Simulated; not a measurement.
# Calculated ¹⁷O nuclear quadrupole resonance for CaAl2SiO6

Cell: a computed structure from the Materials Project (it need not be an observed phase), its atoms then relaxed with PBE in this cell.

```cif
data_CaAl2SiO6
_symmetry_space_group_name_H-M 'P2_1/c'
_symmetry_Int_Tables_number 14
_cell_length_a 9.7124
_cell_length_b 8.7594
_cell_length_c 5.3298
_cell_angle_alpha 90.000
_cell_angle_beta 105.106
_cell_angle_gamma 90.000
loop_
_atom_site_label
_atom_site_type_symbol
_atom_site_symmetry_multiplicity
_atom_site_Wyckoff_symbol
_atom_site_fract_x
_atom_site_fract_y
_atom_site_fract_z
Ca Ca 4 e 0.7685 0.9386 0.5173
Al5 Al 4 e 0.0383 0.1530 0.8314
Al9 Al 4 e 0.7567 0.3410 0.5173
Si Si 4 e 0.5358 0.6537 0.3108
O17 O 4 e 0.8466 0.1698 0.7388
O18 O 4 e 0.1171 0.9775 0.7931
O19 O 4 e 0.1146 0.2269 0.1390
O20 O 4 e 0.3612 0.6653 0.2256
O21 O 4 e 0.6142 0.4906 0.3199
O22 O 4 e 0.5950 0.7451 0.5923
```

One atom of each set is listed.

Computed with an electronic-structure code: DFT, r2SCAN, plane waves and PAW, scalar-relativistic, 500 eV cutoff, Γ-centred 3×3×4 k-points, Fermi–Dirac smearing 0.02 eV.

¹⁷O: I = 5/2, Q = -25.58 mb (year-2017 value). Static lattice, zero field.

**Question.** Predict the zero-field ¹⁷O lines of each site.

**Answer.** For I = 5/2 and η = 0 the lines are 3|C_Q|/20 and twice that; η pulls their ratio below 2. At large η the states mix, and weaker lines appear at sums of the main ones; lines under 5 % of the strongest are left out.

```
site  atoms  V_zz (10²¹ V/m²)  C_Q (MHz)     η  line frequencies (MHz)
 O17      4             -4.04       2.50  0.20            0.390, 0.744
 O18      4              4.54      -2.81  0.39            0.485, 0.819
 O19      4              1.93      -1.19  0.92     0.300, 0.320, 0.620
 O20      4              5.36      -3.32  0.67            0.698, 0.927
 O21      4              7.27      -4.50  0.08             0.679, 1.35
 O22      4              8.99      -5.56  0.02             0.835, 1.67
```

At O21 and O22 V_zz runs parallel to the line that joins its two neighbours (within 8°) in each case. At O17 V_zz stands upright on the plane through its three neighbours (within 9°). At O20 V_zz points along its shortest bond, to Si (within 12°).

At this cell the r2SCAN pressure is -6 GPa, so with r2SCAN the cell would shrink if it were relaxed. The entry's cell may itself be off. The largest force is 0.3 eV/Å, so the atoms aren't at the calculated equilibrium and relaxing them would move these values.

Hardware: 1 thread of Intel Xeon Platinum 8259CL CPU @ 2.50GHz (Skylake/Cascade Lake) (x86_64; 4 cores open to the job, memory cap 3.0 GiB, no GPU), a shared host with a load of 0.3 a core. Wall time 3.1 min, CPU time 3.1 min, peak memory 2.1 GiB.
